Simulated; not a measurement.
Level of theory: DFT PBE, scalar-relativistic, plane waves, PAW. Settings: cutoff 420 eV, Γ-centred meshes spaced at most about 0.3 Å⁻¹, and about 0.25 Å⁻¹ or finer for metals (2π included), Gaussian smearing. No spin polarisation.

Each guess is relaxed in cell and atoms at zero pressure, on a coarse mesh first where it starts far from rest and then on a converged one. The steps can't lower the symmetry of the start, but it can rise. Energies are static (0 K, no zero-point motion).

Two unrelaxed guesses for GeW:

A.

```
Ge W
1.0
     0.00000    2.82745    2.82745
     2.82745    0.00000    2.82745
     2.82745    2.82745    0.00000
Ge W
1 1
Direct
  0.00000 0.00000 0.00000
  0.75000 0.75000 0.75000
```

B.

```
Ge W
1.0
     4.03989    0.00000    0.00000
    -2.01995    3.49865    0.00000
     0.00000    0.00000    4.90379
Ge W
2 2
Direct
  0.00000 0.00000 0.00000
  0.00000 0.00000 0.50000
  0.33333 0.66667 0.25000
  0.66667 0.33333 0.75000
```

Problem. Where do they end, and which end is lower?

Solution. B ends lower, by 0.72 eV/atom. A: F-43m at 22.6 Å³/atom → F-43m (zinc blende type) at 23.2 Å³/atom; B: P6_3/mmc at 17.3 Å³/atom → P6_3/mmc (anti-nickel arsenide type) at 17.1 Å³/atom. Counting Ge atoms around W (those within 1.25 times the shortest such distance or 1.15 times the sum of covalent radii, 1.27 where that leaves under three), the end of A has W 4 and the end of B has W 6. The end of B holds Ge–Ge chains (shortest 2.54 Å); in the end of A the shortest Ge–Ge distance is 4.03 Å. End of A. Conventional cell: a = 5.705 Å. Ge has 4 W at 2.47 Å; W has 4 Ge at 2.47 Å. End of B. Conventional cell: a = 3.943 Å, c = 5.090 Å. Ge has 2 Ge at 2.54 Å and 6 W at 2.61 Å; W is surrounded by 6 Ge at 2.61 Å.

Ends held by symmetry can be saddle points. Neither end is the lowest form computed: that has Ge and W ordered on bcc sites, space group P4/nmm (No. 129) and lies 0.83 eV/atom below the better end. Even the lowest of the cells shown lies +0.90 eV/atom against the elements. Spin–orbit coupling, which can matter for W, is left out. Some candidate types were left out of the draw beforehand, so a known form may be missing.
